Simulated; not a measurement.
Level of theory: DFT PBE, scalar-relativistic, plane waves, PAW. Cutoff 420 eV, Γ-centred meshes of about 0.25 Å⁻¹ or finer for metals and 0.3 Å⁻¹ for insulators (2π included), Gaussian smearing. No spin polarisation.

A search over trial structures of BeZnSe gave this relaxed cell.

```xyz
6
Lattice="3.6268 0.0000 0.0000 0.0000 3.6268 0.0000 0.0000 0.0000 10.1976" Properties=species:S:1:pos:R:3 pbc="T T T"
Be    1.8134    1.8134    0.0000
Be    0.0000    0.0000    0.0000
Zn    1.8134    0.0000    5.0939
Zn    0.0000    1.8134    5.1037
Se    1.8134    0.0000    1.3549
Se    0.0000    1.8134    8.8428
```

Wave vectors count in units of this cell's reciprocal vectors.

Q: Is this structure dynamically stable?

A: No. The phonons on a 2×2×1 q mesh of the computed 6-atom cell go imaginary, to 71i cm⁻¹ at q = (-0.50, -0.50, 0.00). (Phonon run: 8×8×4 k mesh, Gaussian smearing of 0.10 eV.) With atoms moved at random and symmetry off, it falls by 48 meV/atom into Pca2_1 (No. 29). Conventional cell: a = 5.182 Å, b = 12.157 Å, c = 4.761 Å. Around Be lie 4 Se at 2.24 Å, 2 Be at 2.38 Å and 2 Be at 2.59 Å; around Zn lie 6 Zn at 2.59–2.71 Å; Se is surrounded by 4 Be at 2.24 Å.

```xyz
12
Lattice="5.1815 0.0000 0.0000 0.0000 12.1575 0.0000 0.0000 0.0000 4.7613" Properties=species:S:1:pos:R:3 pbc="T T T"
Be    3.8862   12.1574    2.3697
Be    1.2954    0.0001    4.7504
Be    3.8862   12.1574    4.7504
Be    1.2954    0.0001    2.3697
Zn    1.9432    6.0803    3.5931
Zn    0.6476    6.0803    1.2124
Zn    4.5340    6.0772    3.5931
Zn    3.2384    6.0772    1.2124
Se    2.5907   10.7713    3.5600
Se    0.0001   10.7713    1.1794
Se    5.1814    1.3862    3.5600
Se    2.5909    1.3862    1.1794
```

No dispersion correction is applied, so the spacing and binding between layers, chains or molecules are poorly described. Phonons of metals hang on the k mesh and the smearing.

Wall time of the runs, where recorded: PBE cell relaxation (2 runs, 6 to 12 atoms), 28 to 59 s each on 1 to 4 threads; PBE phonon run, 5.2 min on 3 threads. They ran on Intel Xeon at 2.7 GHz. Launch command of the longest: `dft run input.yaml --threads 3 --pin off --max-ram 7680MiB --backend cpu --events-out ev --progress --plain --runs-dir out`. The times give a sense of scale, and aren't a controlled comparison. The hosts were shared, and the program was a development build.
